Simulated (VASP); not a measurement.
# LiH (distorted CsCl), PBE single-point calculation: the unnamed code's output and VASP's

```cif
data_structure
_symmetry_space_group_name_H-M 'P 1'
_symmetry_Int_Tables_number 1
_cell_length_a 2.4709
_cell_length_b 2.4370
_cell_length_c 2.5367
_cell_angle_alpha 90.162
_cell_angle_beta 89.852
_cell_angle_gamma 91.789
_cell_volume 15.27
loop_
_atom_site_label
_atom_site_type_symbol
_atom_site_fract_x
_atom_site_fract_y
_atom_site_fract_z
_atom_site_occupancy
Li1 Li 0.98290 0.98340 0.98310 1
H1 H 0.54240 0.47470 0.47870 1
```

The unnamed code printed

```
SCF 1 converged in 6 iterations: F = -220.910288 eV  dr2 = 3.36e-13
  greatest PAW one-centre occupation: 1.000 electrons in one spin orbital (limit 2), on the Li atom at site 0 (counted from 0), in its partial waves of l = 0
SCF converged after 6 iterations
Free energy (F): -220.910288 eV
Harris-Foulkes:  -220.910288 eV  (|F-HF|=5.97e-13)
Internal energy: -220.910288 eV  (E = F + TS)
E sigma→0 (E₀):  -220.910288 eV
Fermi energy:    4.630958 eV
--- Per-component energies (eV) ---
  E_band       = -89.228992
  E_kinetic    = 36.231804
  E_local      = -120.628099  (includes V_loc(G=0)·N_el)
  E_nonlocal   = -31.789566
  E_hartree    = 33.287849
  E_xc         = -20.315365
  E_vxc        = -26.240559  (∫ρ·V_xc dr)
  E_paw        = -21.531276  (= ΣΔE_a)
  E_vpaw       = -13.377102  (= ΣTr[D̂ρ^β])
  E_aug_tail   = -0.001168  (compensation charges beyond the density's cutoff)
  E_ewald      = -96.164468
  E_smearing   = -0.000000  (= −TS)
  E_closure    = 0.000000  (closes the sum)
  Σ components = -220.910288   (vs F -220.910288, Δ=0.00e0)
--- Forces (eV/Å), atoms counted from 1 ---
  atom   1  Li     0.03130825     0.01191576    -0.00356021
  atom   2  H     -0.03130802    -0.01191572     0.00356012
  max |Σ_I F_I| component: 2.25e-7 eV/Å
--- Stress (GPa, compression-positive) ---
        2.870959      -0.841248      -0.009657
       -0.841248       5.434558      -0.061379
       -0.009657      -0.061379      -3.575308
  P = ⅓ Tr σ = 1.5767 GPa (15.767 kbar)
--- Band table (eV; the first three rows and the last of 260) ---
  k-point 0: bands = ["-43.7239", "-4.5864", "15.5560", "15.8853", "17.2712", "18.0541"]
  k-point 1: bands = ["-43.7169", "-4.3674", "12.1639", "16.3698", "17.6128", "18.4602"]
  k-point 2: bands = ["-43.6999", "-3.7571", "8.5560", "16.7256", "18.4511", "18.7625"]
  k-point 259: bands = ["-43.5643", "4.3819", "10.4286", "11.0628", "11.0848", "13.0697"]
```

Each program uses its own PAW datasets. VASP's cell holds 4 valence electrons and the unnamed code's 4. The unnamed code's stress includes a Pulay correction; VASP's doesn't.

Q: What does VASP give for the same cell and level of theory?

A: gap between bands v and c on the k mesh 0.52 eV; least direct gap on the k mesh 4.09 eV; pressure 1.4 GPa; largest force 0.03 eV/Å.

From OUTCAR

```
k-points           NKPTS =    260   k-points in BZ     NKDIM =    260   number of bands    NBANDS=      9

   NELECT =       4.0000    total number of electrons

   dimension x,y,z NGX =    18 NGY =   18 NGZ =   20
   dimension x,y,z NGXF=    36 NGYF=   36 NGZF=   40

  energy-cutoff  :      520.00
  volume of cell :       15.27
      direct lattice vectors                 reciprocal lattice vectors
     2.470600000 -0.038300000  0.003200000     0.404859266  0.006362849 -0.000501943
    -0.038300000  2.436700000 -0.003500000     0.006362849  0.410491916  0.000558348
     0.003200000 -0.003500000  2.536700000    -0.000501943  0.000558348  0.394214357

 k-points in reciprocal lattice and weights: KPOINTS created by Atomic Simulation Env
   0.00000000  0.00000000  0.00000000       0.002
   0.12500000  0.00000000  0.00000000       0.004
   0.25000000  0.00000000  0.00000000       0.004
   0.37500000 -0.00000000  0.00000000       0.004
   0.50000000  0.00000000  0.00000000       0.002
   0.00000000  0.12500000  0.00000000       0.004
   0.12500000  0.12500000  0.00000000       0.004
   0.25000000  0.12500000  0.00000000       0.004
   ...

 E-fermi :   3.9656

 k-point     1 :       0.0000    0.0000    0.0000
  band No.  band energies     occupation
      1     -44.4247      2.00000
      2      -5.2560      2.00000
      3      14.8830      0.00000
      4      15.2110      0.00000
      5      16.6005      0.00000
      6      17.3801      0.00000
      7      18.7480      0.00000
      8      19.5471      0.00000
      9      35.3841      0.00000

 k-point     2 :       0.1250    0.0000    0.0000
  band No.  band energies     occupation
      1     -44.4158      2.00000
      2      -5.0141      2.00000
      3      12.1749      0.00000
      4      15.2556      0.00000
      5      16.5910      0.00000
      6      17.0361      0.00000
      7      19.5311      0.00000
      8      23.4040      0.00000
      9      33.0553      0.00000

 k-point     3 :       0.2500    0.0000    0.0000
  band No.  band energies     occupation
      1     -44.3944      2.00000
      2      -4.3358      2.00000
      3       8.3716      0.00000
      4      16.0873      0.00000
      5      16.3490      0.00000
      6      18.0344      0.00000
      7      20.6189      0.00000
      8      28.7760      0.00000
      9      29.1440      0.00000

 k-point     4 :       0.3750   -0.0000    0.0000
  band No.  band energies     occupation
      1     -44.3730      2.00000
      2      -3.4356      2.00000
      3       5.5427      0.00000
      4      15.6082      0.00000
      5      18.0026      0.00000
      6      19.6374      0.00000
      7      22.4584      0.00000
      8      24.9949      0.00000
      9      26.5930      0.00000

 k-point     5 :       0.5000    0.0000    0.0000
  band No.  band energies     occupation
      1     -44.3640      2.00000
      2      -2.9380      2.00000
      3       4.4002      0.00000
      4      15.4022      0.00000
      5      19.3484      0.00000
      6      20.9042      0.00000
      7      22.9271      0.00000
      8      24.0562      0.00000
      9      25.1336      0.00000

 k-point     6 :       0.0000    0.1250    0.0000
  band No.  band energies     occupation
      1     -44.4147      2.00000
      2      -5.0060      2.00000
      3      12.7787      0.00000
      4      15.2547      0.00000
      5      15.4933      0.00000
      6      17.3633      0.00000
      7      19.1485      0.00000
      8      23.9792      0.00000
      9      33.3529      0.00000

 k-point     7 :       0.1250    0.1250    0.0000
  band No.  band energies     occupation
      1     -44.4058      2.00000
      2      -4.7453      2.00000
      3      11.9047      0.00000
      4      13.4288      0.00000
      5      15.6544      0.00000
      6      16.7892      0.00000
      7      22.7008      0.00000
      8      25.2732      0.00000
      9      32.3208      0.00000

 k-point     8 :       0.2500    0.1250    0.0000
  band No.  band energies     occupation
      1     -44.3847      2.00000
      2      -4.0330      2.00000
      3       8.3986      0.00000
      4      13.6180      0.00000
      5      16.7213      0.00000
      6      16.8384      0.00000
      7      24.5316      0.00000
      8      28.6508      0.00000
      9      28.8733      0.00000

 k-point     9 :       0.3750    0.1250    0.0000
  band No.  band energies     occupation
      1     -44.3637      2.00000
      2      -3.0902      2.00000
      3       5.6121      0.00000
      4      13.9619      0.00000
      5      17.5013      0.00000
      6      18.4227      0.00000
      7      24.0653      0.00000
      8      25.2390      0.00000
      9      26.8906      0.00000

 ...

  Total        0.2538168      0.4976326     -0.3598317     -0.0797698     -0.0058291     -0.0007261
  in kB       26.6357336     52.2219631    -37.7610214     -8.3711081     -0.6117065     -0.0762018
  external PRESSURE =      13.6988918 kB  Pullay stress =       0.0000000 kB

 POSITION                                       TOTAL-FORCE (eV/Angst)
 -----------------------------------------------------------------------------------
      2.39383      2.35516      2.49353         0.032258      0.011587     -0.003640
      1.32340      1.13425      1.21439        -0.032258     -0.011587      0.003640
 -----------------------------------------------------------------------------------
    total drift:                               -0.000285      0.000044     -0.000218

  FREE ENERGIE OF THE ION-ELECTRON SYSTEM (eV)
  ---------------------------------------------------
  free  energy   TOTEN  =        -5.6466308354 eV

  energy  without entropy=       -5.6466308309  energy(sigma->0) =       -5.64663083
```

Timing: the PBE single point behind this (2 atoms in its input) took 13 s of wall time on one MPI rank of Intel Xeon Platinum 8488C. Launch command: `mpirun -np 1 vasp_std`. The host was shared with other jobs, which can slow a run.
